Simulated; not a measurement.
This run works on a generated trial structure, not on a known crystal.

Input and command of a plane-wave DFT calculation:

```yaml
crystal:
  lattice:
    - [5.95998166, 0.0, 0.0]
    - [-2.97999083, 5.16149553, 0.0]
    - [0.0, 0.0, 3.3390114]
  atoms:
    - { symbol: Eu, position: [0.33333333, 0.66666667, 0.5], spin: 6.76 }
    - { symbol: Eu, position: [0.66666667, 0.33333333, 0.5], spin: 6.76 }
    - { symbol: Eu, position: [0.0, 0.0, 0.0], spin: 6.9 }
    - { symbol: "N", position: [0.39285001, 0.0, 0.0], spin: -0.57 }
    - { symbol: "N", position: [0.60714999, 0.60714999, 0.0], spin: -0.57 }
    - { symbol: "N", position: [0.0, 0.39285001, 0.0], spin: -0.57 }
basis:
  ecutwfc: 420
kpoints:
  mp_grid: { grid: [6, 6, 12] }
hamiltonian:
  xc: pbe
scf:
  occupations: { method: gaussian, width: 0.1 }
output:
  forces: true
  stress: true
  eigenvalues: true
  populations: true
  write_density: true
  write_potential: true
  elf: true
  volumetric_format: npy
magnetization:
  spin_polarized: true
relax:
  adjacent_minimum: "off"
  f_tol: 0.01
  max_steps: 80
  cell: { stress_tol: 0.05 }
```

```bash
dft run input.yaml --threads 1 --pin off --max-ram 2560MiB --backend cpu --events-out ev --progress --plain --runs-dir out
```

Processor: Intel(R) Xeon(R) Processor @ 2.70GHz, 1 thread, on a host shared with other jobs.

**Question.** How long does it run, and how much memory does it take?

**Answer.** About 7.4 min, peak memory 0.7 GiB. It solves 53 bands at 49 k points (after reduction by symmetry) with about 2021 plane waves (on the last cell), in 73 SCF iterations over 6 ionic steps.
